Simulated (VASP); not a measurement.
# HRu16 in VASP: further runs, part 2 of 2

VASP 6.6.1. Earlier steps stand in the parts before.

**4. Single point, rev-vdW-DF2**

The input, INCAR:

```
AGGAC    = 0.0          
ALGO     = Fast           # electronic algorithm
EDIFF    = 1E-7           # SCF threshold, eV
ENCUT    = 400            # plane-wave cutoff, eV
GGA      = MK             # functional
ISIF     = 2              # what is computed and relaxed
ISMEAR   = 1              # smearing method
ISYM     = 0            
KPAR     = 4            
LASPH    = True           # aspherical terms in the spheres
LCHARG   = False          # write CHGCAR
LREAL    = Auto         
LUSE_VDW = True         
LWAVE    = False          # write WAVECAR
NELM     = 60             # most SCF steps
PARAM1   = 0.1234       
PARAM2   = 0.711357     
PREC     = Accurate       # precision mode
SIGMA    = 0.1            # smearing width, eV
ZAB_VDW  = -1.8867
```

The input, KPOINTS:

```
k-points
0
Gamma
  6 6 1
```

The input, POSCAR:

```
HRu16
1.0
    5.4000000000      0.0000000000      0.0000000000
    2.7000000000      4.6765371804      0.0000000000
    0.0000000000      0.0000000000     22.9152000000
Ru H
16 1
Direct
    0.8333000000      0.3333000000      0.1091000000
    0.3333000000      0.3333000000      0.1091000000
    0.8333000000      0.8333000000      0.1091000000
    0.3333000000      0.8333000000      0.1091000000
    0.0000000000      0.0000000000      0.2024000000
    0.5000000000      0.0000000000      0.2024000000
    0.0000000000      0.5000000000      0.2024000000
    0.5000000000      0.5000000000      0.2024000000
    0.8333000000      0.3334000000      0.2952000000
    0.3335000000      0.3334000000      0.2951000000
    0.8334000000      0.8334000000      0.2940000000
    0.3335000000      0.8333000000      0.2952000000
    0.9981000000      0.9980000000      0.3862000000
    0.5042000000      0.9979000000      0.3862000000
    0.9980000000      0.5040000000      0.3862000000
    0.5001000000      0.5000000000      0.3859000000
    0.1668000000      0.1667000000      0.4319000000
```

Potentials or basis: VASP PAW PBE potentials, release 64 (Ru_pv, H).

Command:

```bash
$ cat potpaw_PBE.64/Ru_pv/POTCAR potpaw_PBE.64/H/POTCAR > POTCAR
$ mpirun -np 4 vasp_std > vasp.out
```

OUTCAR:

```text
EDIFF = 1E-7
   ENCUT = 400
   GGA = MK
   ISIF = 2
   ISMEAR = 1
   ISYM = 0
   LASPH = True
   LREAL = Auto
   NELM = 60
   PREC = Accurate

 ion  position               nearest neighbor table
   1  0.833  0.333  0.109-   5 2.65   8 2.65   7 2.65   3 2.70   3 2.70   4 2.70   4 2.70   2 2.70
                             2 2.70
   2  0.333  0.333  0.109-   6 2.65   7 2.65   8 2.65   4 2.70   3 2.70   4 2.70   3 2.70   1 2.70
                             1 2.70
   3  0.833  0.833  0.109-   7 2.65   6 2.65   5 2.65   1 2.70   1 2.70   2 2.70   2 2.70   4 2.70
                             4 2.70
   4  0.333  0.833  0.109-   8 2.65   5 2.65   6 2.65   2 2.70   1 2.70   2 2.70   1 2.70   3 2.70
                             3 2.70
   5  0.000  0.000  0.202-  11 2.61   9 2.64  12 2.64   1 2.65   4 2.65   3 2.65   7 2.70   7 2.70
                             8 2.70   8 2.70   6 2.70   6 2.70
   6  0.500  0.000  0.202-  11 2.61  10 2.64  12 2.64   2 2.65   3 2.65   4 2.65   8 2.70   7 2.70
                             8 2.70   7 2.70   5 2.70   5 2.70
   7  0.000  0.500  0.202-  11 2.61  10 2.64   9 2.64   3 2.65   2 2.65   1 2.65   5 2.70   5 2.70
                             6 2.70   6 2.70   8 2.70   8 2.70
   8  0.500  0.500  0.202-  10 2.63   9 2.64  12 2.64   4 2.65   1 2.65   2 2.65   6 2.70   5 2.70
                             6 2.70   5 2.70   7 2.70   7 2.70
   9  0.833  0.333  0.295-  16 2.60  15 2.61  13 2.61   8 2.64   7 2.64   5 2.64  10 2.70  12 2.70
                            11 2.70  11 2.70  12 2.70  10 2.70
  10  0.334  0.333  0.295-  16 2.60  15 2.61  14 2.61   8 2.63   6 2.64   7 2.64   9 2.70  12 2.70
                            11 2.70  11 2.70  12 2.70   9 2.70
  11  0.833  0.833  0.294-  14 2.61   5 2.61  13 2.61  15 2.61   7 2.61   6 2.61  10 2.70   9 2.70
                            12 2.70  10 2.70   9 2.70  12 2.70
  12  0.334  0.833  0.295-  16 2.60  14 2.61  13 2.61   6 2.64   8 2.64   5 2.64   9 2.70  10 2.70
                            11 2.70  11 2.70  10 2.70   9 2.70
  13  0.998  0.998  0.386-  17 1.89   9 2.61  12 2.61  11 2.61  14 2.67  15 2.67  16 2.70  16 2.70
                            15 2.73  14 2.73
  14  0.504  0.998  0.386-  17 1.89  12 2.61  10 2.61  11 2.61  15 2.67  13 2.67  16 2.70  16 2.70
                            13 2.73  15 2.73
  15  0.998  0.504  0.386-  17 1.89   9 2.61  10 2.61  11 2.61  14 2.67  13 2.67  16 2.70  16 2.70
                            13 2.73  14 2.73
  16  0.500  0.500  0.386-   9 2.60  12 2.60  10 2.60  15 2.70  14 2.70  13 2.70  13 2.70  14 2.70
                            15 2.70
  17  0.167  0.167  0.432-  15 1.89  13 1.89  14 1.89

IMPORTANT INFORMATION: All symmetrisations will be switched off!
NOSYMM: (Re-)initialisation of all symmetry stuff for point group C_1.

----------------------------------------------------------------------------------------

                                     Primitive cell

  volume of cell :     578.6844

  direct lattice vectors                    reciprocal lattice vectors
     5.400000000  0.000000000  0.000000000     0.185185185 -0.106916717  0.000000000
     2.700000000  4.676537180  0.000000000     0.000000000  0.213833433  0.000000000
     0.000000000  0.000000000 22.915200000     0.000000000  0.000000000  0.043639157

  length of vectors
     5.400000000  5.400000000 22.915200000     0.213833433  0.213833433  0.043639157

  position of ions in fractional coordinates (direct lattice)
     0.833300000  0.333300000  0.109100000
     0.333300000  0.333300000  0.109100000
     0.833300000  0.833300000  0.109100000
     0.333300000  0.833300000  0.109100000
     0.000000000  0.000000000  0.202400000
     0.500000000  0.000000000  0.202400000
[... 9 lines left out ...]
     0.500100000  0.500000000  0.385900000
     0.166800000  0.166700000  0.431900000

  ion indices of the primitive-cell ions
[... 75 lines left out ...]
 SYSTEM =  unknown system
   PREC   = accura    normal or accurate (medium, high low for compatibility)
   ISTART =      0    job   : 0-new  1-cont  2-samecut
   ICHARG =      2    charge: 1-file 2-atom 10-const
   ISPIN  =      1    spin polarized calculation?
   LNONCOLLINEAR =      F non collinear calculations
   LSORBIT =      F    spin-orbit coupling
   LASPH  =      T    aspherical Exc in radial PAW
   ENCUT  =  400.0 eV  29.40 Ry    5.42 a.u.   8.81  8.81 37.37*2*pi/ulx,y,z
   NELM   =     60;   NELMIN=  2; NELMDL= -5     # of ELM steps
   EDIFF  = 0.1E-06   stopping-criterion for ELM
   LREAL  =      T    real-space projection
   EDIFFG = 0.1E-05   stopping-criterion for IOM
   NSW    =      0    number of steps for IOM
   IBRION =     -1    ionic relax: 0-MD 1-quasi-New 2-CG
   NFREE  =      0    steps in history (QN), initial steepest desc. (CG)
   ISIF   =      2    stress and relaxation
   ISYM   =      0    0-nonsym 1-usesym 2-fastsym
   POTIM  = 0.5000    time-step for ionic-motion
   TEBEG  =    0.0;   TEEND  =   0.0 temperature during run
   PSTRESS=    0.0 pullay stress
   NELECT =     225.0000    total number of electrons
   NUPDOWN=      -1.0000    fix difference up-down
   EMIN   =  10.00;   EMAX   =-10.00  energy-range for DOS
   EFERMI =   0.00;   METHOD = LEGACY
   ISMEAR =     1;   SIGMA  =   0.10  broadening in eV -4-tet -1-fermi 0-gaus
   EFERMI_NEDOS =   21; number of points for ismear=-14 and -15
   IALGO  =     68    algorithm
   IMIX   =      4    mixing-type and parameters
     AMIX     =   0.40;   BMIX     =  1.00
     AMIX_MAG =   1.60;   BMIX_MAG =  1.00
  volume/ion in A,a.u.               =      34.04       229.72
  Fermi-wavevector in a.u.,A,eV,Ry     =   1.194873  2.257982 19.425329  1.427721
  Thomas-Fermi vector in A             =   2.330852
   LORBIT       =      0    0 simple, 1 ext, 2 COOP (PROOUT), +10 PAW based schemes
   GGA     = MK    functional components
   LHFCALC =     F    Hartree Fock is set to
   AEXX    =    0.0000 exact exchange contribution
   IVDW_NL    =     1    kernel type
   BPARAM     = 6.3000
   IVDW    =     0    specifies the selected vdW correction
   LEPSILON=     F    determine dielectric tensor
   LRPA    =     F    only Hartree local field effects (RPA)
 non-spin polarized calculation
 RMM-DIIS sequential band-by-band and
 Methfessel and Paxton  Order N= 1 SIGMA  =   0.10
  energy-cutoff  :      400.00
  volume of cell :      578.68
 maximum number of plane-waves:     10544
   NGX = 17   NGY = 17   NGZ = 75

 number of electron     224.9999948 magnetization

 Free energy of the ion-electron system (eV)
  ---------------------------------------------------
  ext. energy  EPLUGINS =         0.00000000
  ---------------------------------------------------
  free energy    TOTEN  =      -100.40588282 eV

  energy without entropy =     -100.40802472  energy(sigma->0) =     -100.40659679

 E-fermi :   1.5451     XC(G=0):  -6.5948

 val. band max:        1.5421688823   @ k =   0.1667   0.1667   0.0000
 cond. band min:       1.5490591021   @ k =   0.1667   0.1667   0.0000
 fundamental gap:      0.0068902197
 Fermi energy:         1.5451294735

 k-point     1 :       0.0000    0.0000    0.0000
  band No.  band energies     occupation
      1     -42.1217      2.00000
      2     -42.1151      2.00000
      3     -42.1150      2.00000
      4     -42.0919      2.00000
      5     -42.0549      2.00000
      6     -42.0518      2.00000
[... 2529 lines left out ...]
    123       2.3335     -0.00000
    124       2.3468     -0.00000
 [bands above 124 left out]

------------------------ aborting loop because EDIFF is reached ----------------------------------------

  FORCE on cell =-STRESS in cart. coord.  units (eV):
  Direction    XX          YY          ZZ          XY          YZ          ZX
  --------------------------------------------------------------------------------------
  -------------------------------------------------------------------------------------
  Total      -11.1558108    -11.1602785     -5.1001370      0.0024126     -0.0028415     -0.0253120
  in kB      -30.8865867    -30.8989565    -14.1205178      0.0066795     -0.0078670     -0.0700801
  external PRESSURE =     -25.3020203 kB  Pullay stress =       0.0000000 kB

 VOLUME and BASIS-vectors are now :
 -----------------------------------------------------------------------------
  energy-cutoff  :      400.00
  volume of cell :      578.68
      direct lattice vectors                 reciprocal lattice vectors
     5.400000000  0.000000000  0.000000000     0.185185185 -0.106916717  0.000000000
     2.700000000  4.676537180  0.000000000     0.000000000  0.213833433  0.000000000
     0.000000000  0.000000000 22.915200000     0.000000000  0.000000000  0.043639157

 POSITION                                       TOTAL-FORCE (eV/Angst)
 -----------------------------------------------------------------------------------
      5.39973      1.55869      2.50005         0.029862     -0.016854      0.534563
      2.69973      1.55869      2.50005        -0.028089     -0.016032      0.533673
      6.74973      3.89696      2.50005         0.001615      0.000791      0.540420
      4.04973      3.89696      2.50005         0.000126      0.034201      0.534486
      0.00000      0.00000      4.63804         0.055892      0.030979     -0.645638
      2.70000      0.00000      4.63804        -0.051979      0.026965     -0.648378
[... 9 lines left out ...]
      4.05054      2.33827      8.84298        -0.001290      0.000023      0.006548
      1.35081      0.77958      9.89707        -0.000457     -0.000652      0.056596
 -----------------------------------------------------------------------------------
    total drift:                               -0.000620     -0.000760      0.018386

  FREE ENERGIE OF THE ION-ELECTRON SYSTEM (eV)
  ---------------------------------------------------
  free  energy   TOTEN  =      -100.4058828214 eV

  energy  without entropy=     -100.4080247209  energy(sigma->0) =     -100.40659679

Total vdW correction in eV:     29.8364895
```

It took 49 min on 4 MPI ranks of Intel Xeon Platinum 8375C at 2.90GHz (Ice Lake), shared host; peak memory 1.8 GiB.

What came out:

| Item | Value |
| --- | --- |
| Free energy | -100.4059 eV |
| Largest force | 0.651 eV/Å |
| Band gap on the k mesh | none (metal or under the smearing width) |

Forces in eV/Å, atoms in the order of the input:
```
Ru   0.030 -0.017  0.535
Ru  -0.028 -0.016  0.534
Ru   0.002  0.001  0.540
Ru   0.000  0.034  0.534
Ru   0.056  0.031 -0.646
Ru  -0.052  0.027 -0.648
Ru  -0.002 -0.059 -0.647
Ru   0.005  0.003 -0.494
Ru   0.000  0.000  0.041
Ru  -0.005  0.001  0.072
Ru  -0.002 -0.005  0.072
Ru  -0.005 -0.004  0.040
Ru  -0.034 -0.020  0.004
Ru   0.034 -0.016  0.001
Ru   0.004  0.041 -0.002
Ru  -0.001  0.000  0.007
H    0.000 -0.001  0.057
```

Caveat: the PAW data sets were made with another functional, which shifts forces and pressure a little.

**5. Overview**

| level | gap on the mesh (eV) | largest force (eV/Å) |
| --- | --- | --- |
| PBE+D3(BJ) | none | 0.59 |
| optB86b-vdW | none | 0.65 |
| rev-vdW-DF2 | none | 0.65 |

Alike in all rows: task single point; potentials or basis VASP PAW PBE potentials, release 64 (Ru_pv, H); no spin polarisation; cell as given; k mesh 6 × 6 × 1; cutoff (eV) 400; smearing methfessel-paxton 0.1 eV.

Every run on the cell as given and a fine mesh finds a metal.

Caveats: the PAW data sets were made with another functional, which shifts forces and pressure a little (some runs).

Absolute energies hang on the potentials; compare differences alone.
